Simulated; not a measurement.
The calculation used an electronic-structure code, DFT PBE, scalar-relativistic, plane waves, PAW. Cutoff 420 eV, Γ-centred meshes of about 0.25 Å⁻¹ or finer for metals and 0.3 Å⁻¹ for insulators (2π included), Gaussian smearing. Collinear spin where magnetic atoms keep a moment.

All energies are static (0 K, no zero-point motion).

Two relaxed structures of Sc₃Ti₄O:

A. (no moments)

Space group P3m1 (No. 156). a = 3.081 Å, b = 3.081 Å, c = 17.140 Å, α = 90.00°, β = 90.00°, γ = 120.00°
```csv
atom,site,symmetry,x,y,z
Sc,1b,3m.,0.3333,0.6667,0.9886
Sc,1c,3m.,0.6667,0.3333,0.1430
Sc,1b,3m.,0.3333,0.6667,0.3036
Ti,1c,3m.,0.6667,0.3333,0.7087
Ti,1a,3m.,0.0000,0.0000,0.8397
Ti,1b,3m.,0.3333,0.6667,0.5761
Ti,1c,3m.,0.6667,0.3333,0.4455
O,1a,3m.,0.0000,0.0000,0.0662
```

B. (no moments)

Space group I4/mmm (No. 139). a = 3.359 Å, b = 3.359 Å, c = 24.830 Å, α = 90.00°, β = 90.00°, γ = 90.00°
```json
{"atom": "Sc", "site": "4e", "symmetry": "4mm", "x": "0.0000", "y": "0.0000", "z": "0.4116"}
{"atom": "Sc", "site": "2a", "symmetry": "4/mmm", "x": "0.0000", "y": "0.0000", "z": "0.0000"}
{"atom": "Ti", "site": "4e", "symmetry": "4mm", "x": "0.0000", "y": "0.0000", "z": "0.1630"}
{"atom": "Ti", "site": "4e", "symmetry": "4mm", "x": "0.5000", "y": "0.5000", "z": "0.2219"}
{"atom": "O", "site": "2b", "symmetry": "4/mmm", "x": "0.5000", "y": "0.5000", "z": "0.0000"}
```

Question: Which would you expect to be lower, and how large is the difference?

Answer: B is lower, by 7 meV/atom. A has space group P3m1 (No. 156), 17.6 Å³/atom and no gap on its mesh; B has space group I4/mmm (No. 139), 17.5 Å³/atom and no gap. In A, around Sc on its first site lie 3 O at 2.22 Å, 9 Sc at 3.08–3.19 Å and 3 Ti at 3.11 Å; Ti on its first site is surrounded by 6 Ti at 2.86–2.89 Å and 6 Ti at 3.08 Å; O is surrounded by 6 Sc at 2.21–2.22 Å; 5 more sites not described. In B, Sc on a site of symmetry 4mm is surrounded by 1 O at 2.20 Å, 4 Ti at 3.01 Å, 8 Sc at 3.23–3.36 Å and 1 Ti at 3.31 Å; Ti on its first site has 5 Ti at 2.79–2.86 Å, 4 Sc at 3.01 Å and 4 Ti at 3.36 Å; around O lie 2 Sc at 2.20 Å and 4 Sc at 2.37 Å; 2 more sites not described. Both come from trial cells of a structure search.

The k mesh leaves some 4 meV/atom of noise in the energy of each metallic cell. Trial moments fell under 0.15 μB along the way in P3m1 and I4/mmm; another start might hold them. Cells relaxed within their symmetry can be saddle points.

Cost: 4 of the runs behind this (PBE cell relaxation; inputs of 8 atoms) took 1.9 to 10 min of wall time each, on 1 to 4 threads of Intel Xeon Platinum 8488C (Sapphire Rapids). Launch command of the longest: `dft run input.yaml --threads 4 --pin off --max-ram 10240MiB --backend cpu --events-out ev --progress --plain --runs-dir out`. The hosts were shared, and the program was a development build.
